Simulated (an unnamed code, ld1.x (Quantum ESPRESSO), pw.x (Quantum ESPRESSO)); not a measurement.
From atom to crystal: ultrasoft potential for Ga

```json
{"Element": "Ga (Z = 31)", "Generator": "ld1.x (Quantum ESPRESSO) 7.5", "Type": "ultrasoft", "Functional": "PBE", "Relativity": "scalar-relativistic", "Frozen core": "[Ar] 3d10", "Valence charge": "3", "Reference configuration": "4s2 4p1", "Partial waves": "4s (bound): rcut 1.75, rcutus 2.00 bohr; 4s channel at 4 Ry: rcut 1.75, rcutus 2.00 bohr; 4p (bound): rcut 2.00, rcutus 2.35 bohr; 4p channel at 0.3 Ry: rcut 2.00, rcutus 2.35 bohr; 4d channel at -0.05 Ry: rcut 1.65, rcutus 2.30 bohr; 4d channel at 2.75 Ry: rcut 1.65, rcutus 2.30 bohr", "Local potential": "all-electron potential smoothed inside 1.55 bohr (lloc = -1)", "Core correction": "Bessel-smoothed model core, default radius (core density twice the valence density)", "Augmentation charge": "PSQ, inside the norm-conserving radii"}
```

Atomic tests: cutoffs needed: 6 Ry and 10 Ry (the cutoffs (Ry, on a coarse ladder) from which the occupation-weighted sum of valence levels, in a spherical-Bessel basis at the reference potential, stays within 10 and 1 mRy of its value at 400 Ry); ghost test: ghost state, extra bound levels that the all-electron valence spectrum of the same l lacks: d at -3.8 eV; a true bound ghost makes a file unfit for plane-wave use (spherical-Bessel basis up to 400 Ry, 20 bohr box); configuration tests: test run stopped at test 2 of 7 (negative rho).

Crystal test: diamond Ga in pw.x 7.5, no spin, 8³ k-points, Fermi–Dirac smearing 0.01 Ry, cutoffs 40/320 Ry. The reference is all-electron LAPW (unnamed code) with the same functional, mesh and smearing; V0 and B0 come from Birch–Murnaghan fits to the pressures at five volumes. Errors are pseudo minus all-electron; Δ is the rms difference of the E(V) curves that follow from these fits, minima aligned, over ±6 % about the mean V0. Mesh and smearing are coarse, so the numbers serve the comparison and aren't converged zero-temperature values; the lattice is a test structure that the element need not adopt.

| V (Å³/atom) | P all-electron (GPa) | P pseudo (GPa) |
| --- | --- | --- |
| 24.145 | 2.17 | 1.16 |
| 24.781 | 1.03 | 0.12 |
| 25.416 | 0.05 | -0.78 |
| 26.051 | -0.80 | -1.56 |
| 26.687 | -1.53 | -2.23 |

All-electron: a0 = 5.883 Å (V0 = 25.45 Å³/atom), B0 = 36.2 GPa.

Pseudopotential: mean pressure error (GPa): -0.84; a0 (Å): 5.837; a0 error (%): -0.78; B0 error (%): +2.7; Δ (meV/atom): 4.8. This is a poor potential for the solid. Note: ghost state, extra bound levels that the all-electron valence spectrum of the same l lacks: d at -3.8 eV. A true bound ghost makes a file unfit for plane-wave use. Atomic configuration tests: test run stopped at test 2 of 7 (negative rho).

**Question.** At the middle volume, how do free energy and pressure move when the wave cutoff is lowered (ecutrho held at 320 Ry)?

**Answer.**

```json
{"cutoff (Ry)": "18", "shift of F (meV/atom)": "+66.8", "shift of P (GPa)": "+0.51"}
{"cutoff (Ry)": "24", "shift of F (meV/atom)": "+33.0", "shift of P (GPa)": "-0.09"}
{"cutoff (Ry)": "32", "shift of F (meV/atom)": "+6.1", "shift of P (GPa)": "-0.11"}
```

Input at the middle volume:

```
&control
  calculation='scf', prefix='x', pseudo_dir='./', outdir='./tmp', tstress=.true., disk_io='none'
/
&system
  ibrav=0, nat=2, ntyp=1, ecutwfc=40, ecutrho=320, nbnd=10,
  occupations='smearing', smearing='fd', degauss=0.01
/
&electrons
  conv_thr=1e-09, mixing_beta=0.4, electron_maxstep=70
/
ATOMIC_SPECIES
Ga 1.0 Ga.UPF
CELL_PARAMETERS angstrom
  0.00000000 2.94014715 2.94014715
  2.94014715 0.00000000 2.94014715
  2.94014715 2.94014715 0.00000000
ATOMIC_POSITIONS crystal
Ga 0.0000 0.0000 0.0000
Ga 0.2500 0.2500 0.2500
K_POINTS automatic
8 8 8 0 0 0
```

```bash
pw.x < Ga.scf.in > Ga.scf.out
```

Lines of the output:

```
Message from routine setup:
     using ibrav=0 with symmetry is DISCOURAGED, use correct ibrav instead
     lattice parameter (alat)  =       7.8575  a.u.
     unit-cell volume          =     343.0313 (a.u.)^3
     number of electrons       =         6.00
     number of Kohn-Sham states=           10
     kinetic-energy cutoff     =      40.0000  Ry
     charge density cutoff     =     320.0000  Ry
     scf convergence threshold =      1.0E-09
     Exchange-correlation= PBE
     number of k points=    29  Fermi-Dirac smearing, width (Ry)=  0.0100
     iteration #  1     ecut=    40.00 Ry     beta= 0.40
     total energy              =     -30.08958385 Ry
     estimated scf accuracy    <       0.00569160 Ry
     iteration #  2     ecut=    40.00 Ry     beta= 0.40
     total energy              =     -30.08988421 Ry
     estimated scf accuracy    <       0.00209085 Ry
     iteration #  3     ecut=    40.00 Ry     beta= 0.40
     total energy              =     -30.08993055 Ry
     estimated scf accuracy    <       0.00000120 Ry
     iteration #  4     ecut=    40.00 Ry     beta= 0.40
     c_bands:  2 eigenvalues not converged
     c_bands:  1 eigenvalues not converged
     c_bands:  3 eigenvalues not converged
     c_bands:  1 eigenvalues not converged
     c_bands:  1 eigenvalues not converged
     c_bands:  3 eigenvalues not converged
     c_bands:  1 eigenvalues not converged
     c_bands:  3 eigenvalues not converged
     [... 7 repeated lines left out ...]
     total energy              =     -30.08997118 Ry
     estimated scf accuracy    <       0.00000056 Ry
     iteration #  5     ecut=    40.00 Ry     beta= 0.40
     [... 1 repeated lines left out ...]
     total energy              =     -30.08997135 Ry
     estimated scf accuracy    <       0.00000009 Ry
     iteration #  6     ecut=    40.00 Ry     beta= 0.40
     [... 2 repeated lines left out ...]
     total energy              =     -30.08997144 Ry
     estimated scf accuracy    <       0.00000002 Ry
     iteration #  7     ecut=    40.00 Ry     beta= 0.40
     [... 1 repeated lines left out ...]
     total energy              =     -30.08997157 Ry
     estimated scf accuracy    <       0.00000001 Ry
     iteration #  8     ecut=    40.00 Ry     beta= 0.40
     total energy              =     -30.08997157 Ry
     estimated scf accuracy    <          2.7E-09 Ry
     iteration #  9     ecut=    40.00 Ry     beta= 0.40
     the Fermi energy is     2.7667 ev
!    total energy              =     -30.08997167 Ry
     estimated scf accuracy    <          2.2E-10 Ry
     smearing contrib. (-TS)   =      -0.00642173 Ry
     The total energy is F=E-TS. E is the sum of the following terms:
     one-electron contribution =       3.28963507 Ry
     hartree contribution      =       0.48464603 Ry
     xc contribution           =     -25.13203074 Ry
     ewald contribution        =      -8.72580030 Ry
     convergence has been achieved in   9 iterations
          total   stress  (Ry/bohr**3)                   (kbar)     P=       -7.82
     Message from routine punch:
     Nothing written, as per user request (disk_io='none')
```

The run at the middle volume (29 k-points, 9 iterations) took about 11 s on one core of a shared host (Neoverse-V1, 32 threads, 247 GiB, load 32).
